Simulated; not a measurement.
Calculated field gradients at the nuclei for VO₂ under strain

The cell is an entry of the Crystallography Open Database (COD), relaxed with PBE at fixed cell and then changed (z stretched by 2 %, ions relaxed).

```yaml
crystal:
  lattice:
    - [9.39000, 0.00000, 0.00000]
    - [0.00000, 2.93000, 0.00000]
    - [0.00000, 0.00000, 4.98780]
  atoms:
    - { symbol: V, position: [0.14089, 0.25000, 0.07336] }
    - { symbol: V, position: [0.85911, 0.75000, 0.92664] }
    - { symbol: V, position: [0.35911, 0.75000, 0.57336] }
    - { symbol: V, position: [0.64089, 0.25000, 0.42664] }
    - { symbol: O, position: [0.76966, 0.25000, 0.14707] }
    - { symbol: O, position: [0.23034, 0.75000, 0.85293] }
    - { symbol: O, position: [0.73034, 0.75000, 0.64707] }
    - { symbol: O, position: [0.26966, 0.25000, 0.35293] }
    - { symbol: O, position: [0.96711, 0.25000, 0.80520] }
    - { symbol: O, position: [0.03289, 0.75000, 0.19480] }
    - { symbol: O, position: [0.53289, 0.75000, 0.30520] }
    - { symbol: O, position: [0.46711, 0.25000, 0.69480] }
```

Sites (sets of like atoms) are named by element and the number of their first atom in this list.

Level of theory: DFT, PBE, plane waves and PAW, scalar-relativistic, collinear spin, 420 eV cutoff, Γ-centred 4×12×8 k-points, Fermi–Dirac smearing 0.05 eV. Start moments as typed (μB): 1 on each V, none on the rest.

V_zz is the principal component of the electric field gradient with the largest magnitude, η = (V_xx − V_yy)/V_zz and C_Q = eQV_zz/h.

⁵¹V: I = 7/2, Q = -52.00 mb; ¹⁷O: I = 5/2, Q = -25.58 mb. Quadrupole moments are those of Pyykkö's year-2017 table.

```tsv
site	atoms (order as listed)	first shell	V_zz (10²¹ V/m²)	η	C_Q (MHz)
V	1, 2, 3, 4	6 O at 1.85–2.11 Å	2.62	0.30	-3.29
O5	5, 6, 7, 8	3 V at 1.85–2.02 Å	-2.26	0.22	1.40
O9	9, 10, 11, 12	3 V at 1.88–2.11 Å	-1.41	0.68	0.875
```

At O5 V_zz stands upright on the plane through its three neighbours (within 7°).

With no gap above 0.1 eV, as in a metal, the gradients converge slowly in k; expect changes of a tenth or more on a denser mesh. Semilocal functionals can leave a metal where correlation in the d or f shell opens a gap in the real compound, and that would change the values at and beside V. All moments are parallel here, as the start or the cell imposes; many such compounds order antiparallel, where fields and spin densities carried over to other atoms largely cancel. The magnetic order is the one that the run reached from its start moments, not necessarily the measured one.

The relaxation (4 steps) took 2.5 min of wall time (9.6 min of CPU time) and 1.8 GiB at its peak, on 4 threads of Arm Neoverse V1 (aarch64; 8 cores open to the job, memory cap 8.0 GiB, no GPU), a shared host with a load of 0.3 a core.
